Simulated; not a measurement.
What a trial cell of TaF4 relaxes into

Theory: DFT PBE, scalar-relativistic, plane waves, PAW. Cutoff 420 eV, Gaussian smearing, Γ-centred meshes. Cell and atoms relax first on a coarse mesh, the cell is then made exact in the group found at 0.06 to 0.08 Å, and last on a converged mesh; the steps can't lower the symmetry of their start. No spin polarisation.

A trial structure of TaF4 was built thus: species swapped into a database cell of VF4 (Pbam, No. 55), with Ta on the V sites. The dimensions are guesses.

```cif
data_structure
_symmetry_space_group_name_H-M 'Pbam'
_symmetry_Int_Tables_number 55
_cell_length_a 4.6376
_cell_length_b 9.2409
_cell_length_c 3.0829
_cell_angle_alpha 90.000
_cell_angle_beta 90.000
_cell_angle_gamma 90.000
_cell_volume 132.12
loop_
_atom_site_label
_atom_site_type_symbol
_atom_site_symmetry_multiplicity
_atom_site_Wyckoff_symbol
_atom_site_fract_x
_atom_site_fract_y
_atom_site_fract_z
_atom_site_occupancy
Ta1 Ta 2 a 0.00000 0.00000 0.00000 1
F1 F 4 g 0.75650 0.35797 0.00000 1
F2 F 4 h 0.69955 0.58851 0.50000 1
```

Energies over the elements count from the elements' standard structures at the same level (F₂ as a molecule), with no fitted energy shifts.

**Question.** Which structure results?

**Answer.** The symmetry stays Pbam (No. 55). The volume per atom grows by 30.8 %, from 13.2 to 17.3 Å³. The shortest distance goes from 1.77 Å (Ta–F) to 1.88 Å (Ta–F). Conventional cell: a = 5.601 Å, b = 10.796 Å, c = 2.858 Å. Ta has 2 F at 1.88 Å, 4 F at 2.10 Å and 2 Ta at 2.86 Å; F on its first site is surrounded by 1 Ta at 1.88 Å; F on its second site is surrounded by 2 Ta at 2.10 Å.

```
Ta F
1.0
     5.60140    0.00000    0.00000
     0.00000   10.79645    0.00000
     0.00000    0.00000    2.85762
Ta F
2 8
Direct
  0.00000 0.00000 0.00000
  0.50000 0.50000 0.00000
  0.77595 0.40141 0.00000
  0.27595 0.09859 0.00000
  0.65557 0.61729 0.50000
  0.84443 0.11729 0.50000
  0.15557 0.88271 0.50000
  0.34443 0.38271 0.50000
  0.72405 0.90141 0.00000
  0.22405 0.59859 0.00000
```

**Question.** Give its energy and gap.

**Answer.**

| Item | Value |
| --- | --- |
| Formation energy | −2.91 eV/atom |
| Gap on the 6×4×10 mesh of the 10-atom cell | 0 eV (a metal) |

It lies below the elements, which doesn't yet make it stable against other compounds or structures.

The last run used Gaussian smearing of 0.10 eV. Weakly bound directions are ill-defined at this level, which has no dispersion term. Spin–orbit coupling, which can matter for Ta, is left out. A later test with randomly moved atoms came back to the same energy, though modes that don't fit the test's cell weren't probed.

Wall time of the runs with 10 atoms in the input, where recorded: PBE single point (2 runs), 37 to 38 s each; PBE cell relaxation (3 runs), 68 s to 13 min each. They ran on one thread of Arm Neoverse V2. Launch command: `dft run input.yaml --threads 1 --pin off --max-ram 2560MiB --backend cpu --events-out ev --progress --plain --runs-dir out`. This isn't a like-for-like benchmark. The hosts were shared, so the times are rough. The program was a development build.
